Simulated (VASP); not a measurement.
# Settings for InP: charges projected on sites

InP, F-43m (no. 216), 2 atoms in the cell. PBEsol, site projections; PAW potentials In_d, P (PBE set). VASP 6.6.1.

Wanted: projected electrons within 0.01 e.

Projected electrons: the deviation is the largest of any single atom's charge.

POSCAR:
```
InP
1.0
    0.0000000000      2.9305000000      2.9305000000
    2.9305000000      0.0000000000      2.9305000000
    2.9305000000      2.9305000000      0.0000000000
In P
1 1
Direct
    0.0000000000      0.0000000000      0.0000000000
    0.7500000000      0.7500000000      0.7500000000
```

The series start from Cutoff ENCUT (eV): 500; k mesh: 6 × 6 × 6; PREC: Accurate. Each series keeps the choices made before it, and each single choice may use up half of a tolerance. Times cover all steps of a run.

## Cutoff ENCUT (eV)

| Cutoff ENCUT (eV) | Projected electrons, largest deviation (e) | Time (s) |
|---|---|---|
| 250 | 0.017 | 6.1 |
| 300 | 0.006 | 6.4 |
| 350 | 0.001 | 9.1 |
| 400 | 0.000 | 9.5 |
| 500 | 0.001 | 11 |
| 600 | 0.001 | 16 |
| 750 (reference) | 0.000 | 22 |

Chosen: 350, the loosest value from which every tighter one stays within half of the tolerance.

## k mesh

| k mesh | Projected electrons, largest deviation (e) | Time (s) |
|---|---|---|
| 3 × 3 × 3 | 0.022 | 7.0 |
| 4 × 4 × 4 | 0.008 | 13 |
| 5 × 5 × 5 | 0.005 | 10 |
| 6 × 6 × 6 | 0.002 | 9.1 |
| 7 × 7 × 7 | 0.001 | 12 |
| 9 × 9 × 9 | 0.001 | 16 |
| 11 × 11 × 11 (reference) | 0.000 | 20 |

Chosen: 5 × 5 × 5.

## PREC

| PREC | Projected electrons, largest deviation (e) |
|---|---|
| Accurate | 0.000 |
| Normal | 0.001 |
| Single | 0.001 |

Chosen: Accurate.

## All choices together

| Input | Projected electrons, largest deviation (e) |
|---|---|
| program defaults, k points 0.5 per Å apart (naive) | 0.023 |
| chosen settings | 0.004 |
| reference settings throughout | 0.000 |

The tolerance is met.

## The input

INCAR.step1:
```
SYSTEM = InP
PREC     = Accurate       ! precision mode
ENCUT    = 350            ! plane-wave cutoff, eV
EDIFF    = 1E-6           ! SCF threshold, eV
ISMEAR   = 0              ! smearing method
SIGMA    = 0.02           ! smearing width, eV
LASPH    = .True.         ! aspherical terms in the spheres
LREAL    = .False.        ! projectors in reciprocal space
ALGO     = Normal         ! electronic algorithm
NELM     = 120            ! most SCF steps
LWAVE    = .True.         ! write WAVECAR
LCHARG   = .False.        ! write CHGCAR
NBANDS   = 16             ! bands
KPAR     = 2            
GGA      = PS             ! functional
```

INCAR.step2, as INCAR.step1 but for:
```
- ALGO = Normal
- NELM = 120
- LWAVE = .True.
+ ALGO = None
+ NELM = 1
+ ISTART = 1
+ LWAVE = .False.
+ LORBIT = 11
```

INCAR.step3, as INCAR.step2 but for:
```
- LORBIT = 11
+ LORBIT = 1
+ RWIGS = 1.420 1.070
```

KPOINTS:
```
Automatic mesh
0
Gamma
  5 5 5
  0 0 0
```

Commands (each step's output is kept before the next begins):
```
cat potpaw_PBE.64/In_d/POTCAR potpaw_PBE.64/P/POTCAR > POTCAR
cp INCAR.step1 INCAR
mpirun -np 2 vasp_std > vasp.out
cp INCAR.step2 INCAR
mpirun -np 2 vasp_std > vasp.out
cp INCAR.step3 INCAR
mpirun -np 2 vasp_std > vasp.out
```

Limits: no moments are computed without spin; projected charges hang on the spheres or projectors and don't add up to the electrons in the cell.

The chosen input took VASP 6.6.1 10 s on 2 cores (Intel Xeon Platinum 8259CL @ 2.50GHz (Skylake/Cascade Lake)), a shared host.
